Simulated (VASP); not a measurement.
# AgBr: electric field gradients with LDA

Crystal: AgBr.

```
Ag Br
1.0
     0.00000    3.15654    3.15654
     3.15654    0.00000    3.15654
     3.15654    3.15654    0.00000
Ag Br
1 1
Direct
  0.00000 0.00000 0.00000
  0.25000 0.25000 0.25000
```

Measurements of this composition are mostly on another form, of space group No. 225.

* Program: VASP 6.6.1
* Task: electric field gradients
* Functional: LDA
* Potentials or basis: VASP PAW LDA potentials, release 64 (Ag, Br)
* Cutoff: 520 eV
* k mesh: 10 × 10 × 10
* Occupations: fermi-dirac, width 0.05 eV
* Spin: no spin polarisation
* Dipole correction: no
* Further INCAR settings: ALGO = Normal; EDIFF = 1e-08; NBANDS = 16

* Pressure: -4.3 GPa
* Band gap on the k mesh: 0.85 eV, direct

Levels at points of the mesh, in eV from the valence-band top:
| k point | band 7 | band 8 | band 9 | band 10 | band 11 | band 12 |
| --- | --- | --- | --- | --- | --- | --- |
| (0.00, 0.00, 0.00) | 0.00 | 0.00 | 0.00 | 0.85 | 7.09 | 7.09 |
| (0.50, 0.00, 0.00) | -2.23 | -0.58 | -0.58 | 3.05 | 6.58 | 7.48 |
| (0.50, 0.50, 0.00) | -1.94 | -1.43 | -1.43 | 4.16 | 4.65 | 8.18 |

Electric field gradients, principal values (V/Å²):
```csv
atom,Vxx,Vyy,Vzz
1 Ag,0.000,0.000,0.000
2 Br,0.000,0.000,-0.001
```

Wall time 18 s on 1 thread of Intel(R) Xeon(R) 6975P-C (Granite Rapids) (shared host), peak memory 0.2 GiB.

A k mesh can miss the band edges.
